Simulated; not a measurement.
The elements of this relaxed trial crystal are hidden behind letters.

```
lattice vectors (Å)
  -2.1599    2.1599    4.1778
   2.1599   -2.1599    4.1778
   2.1599    2.1599   -4.1778
fractional positions
X 0.5000 0.5000 0.0000
Z 0.2500 0.7500 0.5000
Z 0.0000 0.0000 0.0000
Z 0.7500 0.2500 0.5000
Q 0.0000 0.5000 0.5000
Q 0.7679 0.7679 0.0000
Q 0.5000 0.0000 0.5000
Q 0.2321 0.2321 0.0000
```

Computed with DFT PBE, scalar-relativistic, plane waves, PAW. Cutoff 420 eV, Γ-centred 12×12×12 mesh (8-atom cell), Gaussian smearing of 0.10 eV, no spin polarisation.

- Space group: I4/mmm (No. 139)
- Conventional cell: a = 4.320 Å, c = 8.356 Å
- Volume per atom: 9.74 Å³
- Density: 4.86 g/cm³
- Formation energy: −1.01 eV/atom
- Gap on the 12×12×12 mesh of the 8-atom cell: 0 eV (a metal)

Energies are uncorrected and count from the elements' standard states at the same level.

**Question.** X is a d-block element of period 5, Z is a p-block element of period 3 and Q is a p-block element of period 2. Which elements are they?

**Answer.** X = Zr, Z = Al, Q = N, so the formula is ZrAl3N4. Density times volume gives a mean mass of 4.86 × 9.74/1.6605 = 28.5 u per atom, and this set has 28.5 u. Around Zr lie 6 N at 2.16–2.24 Å and 12 Al at 3.00–3.05 Å; Al on a site of symmetry -4m2 is surrounded by 6 N at 2.09–2.17 Å, 4 Zr at 3.00 Å and 8 Al at 3.00–3.05 Å; around N on a site of symmetry mmm lie 4 Al at 2.09–2.16 Å and 2 Zr at 2.16 Å; 2 more sites not described. Other sets within the hints have nearly the same mass, so mass alone doesn't settle it; this one was computed.

A structure relaxed within its symmetry needn't be a true minimum. Another cell of ZrAl3N4 relaxed alike, in P-4m2, lies 163 meV/atom lower, so this cell isn't the stable form at this level.

Wall times with 8 atoms in the input, where recorded: PBE single point (2 runs), 12 to 33 s each; PBE cell relaxation (3 runs), 93 s to 6 min each. They ran on one thread of Intel Xeon at 2.5 GHz (Skylake/Cascade Lake). Launch command: `dft run input.yaml --threads 1 --pin off --max-ram 2560MiB --backend cpu --events-out ev --progress --plain --runs-dir out`. The times give a sense of scale, and aren't a controlled comparison. The hosts were shared, and the program was a development build.
